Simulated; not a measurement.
## Could BaBeNF exist in this structure?

Plane-wave DFT with scalar-relativistic PAW potentials. The crystal relaxes under PBE to R3m with a = 3.357 Å, c = 20.385 Å, 16.58 Å³/atom. No spin polarisation. The structure is a made-up candidate, not known to be the stable one.

```
CELL_PARAMETERS angstrom
1.67845 0.96905 6.79498
-1.67845 0.96905 6.79498
0.00000 -1.93811 6.79498
ATOMIC_POSITIONS crystal
Ba 0.75770 0.75770 0.75770
Be 0.20725 0.20725 0.20725
N 0.52197 0.52197 0.52197
F 0.01308 0.01308 0.01308
```

**Question.** Test it against the elements, against displacements at the zone centre and against strain.

**Answer.**
- Energy over the elements: -1.121 eV/atom (PBE, standard states in the same functional, gases uncorrected)
- Optical modes at Γ: all 9 real, 134 to 628 cm⁻¹ (PBE, without the LO-TO term)
- Least eigenvalue of the elastic tensor: -288 GPa (PBE)

It fails: a homogeneous strain lowers the energy. As a saddle point it would distort to lower symmetry at 0 K, though thermal motion sometimes holds such a structure on average at high temperature.

 The cell holds layers, and where no dispersion correction was added their binding is poorly described.

Run times: 7 timed runs behind this needed 3.5 s to 18 min of wall time each (median 4 s), on one thread (processor not recorded). Among them: PBE cell relaxation (4 atoms), 2 min; PBE phonon run, 9.5 min; PBE elastic-constant run (4 atoms), 18 min. This isn't a like-for-like benchmark. The program was a development build.
